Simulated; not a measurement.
**Relaxing SnF4**

All numbers below come from DFT PBE, scalar-relativistic, plane waves, PAW. Cutoff 420 eV, Γ-centred k mesh, Gaussian smearing, no spin polarisation in the final step.

The start is a random cell of SnF4 with space group P4 (No. 75), drawn with lower limits on the distances.

```
Sn F
1.0
     3.82682    0.00000    0.00000
     0.00000    3.82682    0.00000
     0.00000    0.00000    5.36102
Sn F
1 4
Direct
  0.00000 0.00000 0.75000
  0.25000 0.06052 0.00000
  0.93948 0.25000 0.00000
  0.06052 0.75000 0.00000
  0.75000 0.93948 0.00000
```

Cell and atoms relax at zero pressure; the relaxation can't lower the symmetry of the start. After a coarse first stage the cell is made exact in the group found at 0.06 Å.

Formation energies are uncorrected and refer to the elements' standard structures at the same level (F₂ as a molecule).

Task: Describe the relaxed structure.

Result: It ends in P4/m (No. 83). Conventional cell: a = 5.867 Å, c = 2.811 Å. Sn has 8 F at 2.16 Å and 2 Sn at 2.81 Å; around F lie 2 Sn at 2.16 Å and 2 F at 2.32 Å.

```xyz
5
Lattice="5.8672 0.0000 0.0000 0.0000 5.8672 0.0000 0.0000 0.0000 2.8113" Properties=species:S:1:pos:R:3 pbc="T T T"
Sn    0.0000    0.0000    1.4057
F     1.4371    0.7877    0.0000
F     5.0796    1.4371    0.0000
F     0.7877    4.4301    0.0000
F     4.4301    5.0796    0.0000
```

Task: What are its volume, energy, density and gap?

Result: The volume per atom is 19.4 Å³ and the density is 3.3 g/cm³. The energy over the elements is -1.988 eV/atom. The gap on the 4×4×8 mesh is 2.66 eV.

The final run used a 4×4×8 mesh on its 5-atom cell and 0.02 eV smearing. No dispersion correction is applied, so the spacing between layers, chains or molecules is poorly fixed, and with it the volume and density. A structure relaxed within its symmetry needn't be a true minimum.

Cost: 4 runs of about 3 core-minutes in all, on AMD EPYC 7B13 (Zen 3) (shared hosts).